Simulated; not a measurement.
All numbers below come from DFT PBE, scalar-relativistic, plane waves, PAW. Settings: cutoff 420 eV, Γ-centred meshes spaced at most about 0.3 Å⁻¹, and about 0.25 Å⁻¹ or finer for metals (2π included), Gaussian smearing. No spin polarisation.

Each guess is relaxed in cell and atoms at zero pressure, on a coarse mesh first where it starts far from rest and then on a converged one. The steps can't lower the symmetry of the start, but it can rise. Energies are static (0 K, no zero-point motion).

Two unrelaxed guesses for SnP4:

A.

```
CELL_PARAMETERS angstrom
4.54942 0.00000 0.00000
0.00000 4.54942 0.00000
0.00000 0.00000 5.80095
ATOMIC_POSITIONS crystal
Sn 0.50000 0.50000 0.86945
P 0.50000 0.50000 0.18429
P 0.50000 0.00000 0.59405
P 0.00000 0.50000 0.59405
P 0.00000 0.00000 0.09784
```

B.

```
CELL_PARAMETERS angstrom
-2.95368 2.95368 2.95368
2.95368 -2.95368 2.95368
2.95368 2.95368 -2.95368
ATOMIC_POSITIONS crystal
Sn 0.00000 0.00000 0.00000
P 0.50000 0.50000 0.50000
P 0.50000 0.00000 0.00000
P 0.00000 0.00000 0.50000
P 0.00000 0.50000 0.00000
```

Question: Which guess leads to the lower structure, and by how much?

Answer: A ends lower, by 0.68 eV/atom. A: P4mm at 24.0 Å³/atom → P4mm at 20.4 Å³/atom; B: Im-3m at 20.6 Å³/atom → Im-3m at 22.4 Å³/atom. Counting P atoms around Sn (those within 1.25 times the shortest such distance or 1.15 times the sum of covalent radii, 1.27 where that leaves under three; a plus sign parts nearer from farther groups), the end of A has Sn 1+8 and the end of B has Sn 8. The end of A holds P–P nets (shortest 2.35 Å); in the end of B the shortest P–P distance is 3.04 Å. End of A. Conventional cell: a = 3.318 Å, c = 9.243 Å. Around Sn lie 1 P at 2.84 Å, 4 P at 3.17 Å, 4 Sn at 3.32 Å and 4 P at 3.40 Å; around P on a site of symmetry 4mm lie 4 P at 2.38 Å and 1 Sn at 2.84 Å; P on a site of symmetry 2mm has 4 P at 2.35 Å and 2 Sn at 3.17 Å; 1 more site not described. End of B. Conventional cell: a = 6.072 Å. Around Sn lie 8 P at 2.63 Å; around P lie 2 Sn at 2.63 Å and 6 P at 3.04 Å.

Ends held by symmetry can be saddle points. Neither end is the lowest form computed: that has space group P-1 (No. 2) and lies 299 meV/atom below the better end. Even the lowest of the cells shown lies +0.31 eV/atom against the elements. Weakly bound directions are ill-defined at this level, which has no dispersion term (P4mm), and this can change margins and order among such cells. Some candidate types were left out of the draw beforehand, so a known form may be missing.
